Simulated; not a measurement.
## Ge, bcc: geometry optimisation

Method: DFT, RPBE, plane waves (420 eV) with PAW, scalar-relativistic. The PAW files were generated under PBE, with cores re-solved for the functional.

k-point mesh 13×13×13, Fermi-Dirac smearing 0.1 eV, no spin polarisation. Cell and atoms relax.

Starting structure:

```
Ge
1.0
    -1.68799    1.68799    1.68799
     1.68799   -1.68799    1.68799
     1.68799    1.68799   -1.68799
Ge
1
Direct
  0.00000 0.00000 0.00000
```

**Question.** What cell does the relaxation end in?

**Answer.** Im-3m with a = 3.411 Å; 19.83 Å³ per atom against 19.24 at the start (3.1 %).

**Question.** How much energy does the relaxation gain?

**Answer.** 3.4 meV per atom.

Timing: the RPBE relaxation behind this took 1.6 s of wall time on 2 threads of Arm Neoverse V2. The host was shared, so the time is rough. The program was a development build.
